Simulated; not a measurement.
How the functional changes HfIr₃ (AuCu3-type start)

The compound was started in one structure type and brought to zero pressure at each level (plane-wave PAW code unnamed, Gaussian smearing of 0.05 eV, scalar-relativistic unless SOC, spin–orbit coupling, is named).

Whether the compound forms in this structure isn't claimed.

The cell at PBEsol (neighbours within 15 % of each site's shortest distance, so a longer bond may be listed from one end only): The structure is cubic, space group Pm-3m (No. 221). Conventional cell: a = 3.924 Å, b = 3.924 Å, c = 3.924 Å, α = 90.00°, β = 90.00°, γ = 90.00°. Around Hf (site symmetry m-3m) lie 12 Ir at 2.77 Å. Ir (site symmetry 4/mmm) is surrounded by 4 Hf at 2.77 Å and 8 Ir at 2.77 Å.

```tsv
level	cutoff (eV)	k-mesh	final group	a (Å)	V (Å³/atom)	gap (eV)	B0 (GPa)	E_f (eV/atom)
PBEsol	420	8×8×8	Pm-3m	3.924	15.10	metal	306	-0.77
```

What does PBE (420 eV, 8×8×8 mesh) give?

final group Pm-3m, a (Å) 3.968, V (Å³/atom) 15.62, gap (eV) metal, B0 (GPa) 277, E_f (eV/atom) -0.77.

Volumes against PBE: PBEsol −3.3 %. PBEsol < PBE is the usual order of volumes: a stronger gradient correction lowers the energy of inhomogeneous, expanded densities and so lengthens the bonds (here 1.1 % in length from PBEsol to PBE, a third of the change in volume). Of these two, the larger cell is the softer: stretching the PBEsol crystal to the PBE volume along its own (Murnaghan) curve would take its modulus to B0 (V0/V)^B0′ = 306 × (15.10/15.62)^4.7 = 261 GPa, against 277 GPa found, so volume alone would soften it more than is found. The functionals agree on the formation energy within the error of about 0.01 to 0.02 eV/atom.

Spin–orbit coupling is left out, which matters for the heaviest elements here. The PAW datasets were made for PBE. E_f is the formation energy from the elements run alike, at 0 K, without zero-point energy; it is good to about 0.01 eV/atom as a calculation.

All runs used the PAW datasets of the set soft_2.

Wall times with 4 atoms in the input, where recorded: PBE single point (8 runs), 2.6 to 24 s each on 2 threads of Arm Neoverse V2; PBEsol single point (5 runs), 2.8 to 10 s each on 4 threads (processor not recorded). Launch command of the longest: `dft run input.yaml --threads 2 --pin off --max-ram 2662MiB --backend cpu --events-out ev --progress --plain --runs-dir out`. This isn't a like-for-like benchmark. Some hosts were shared with other jobs. The program was a development build.
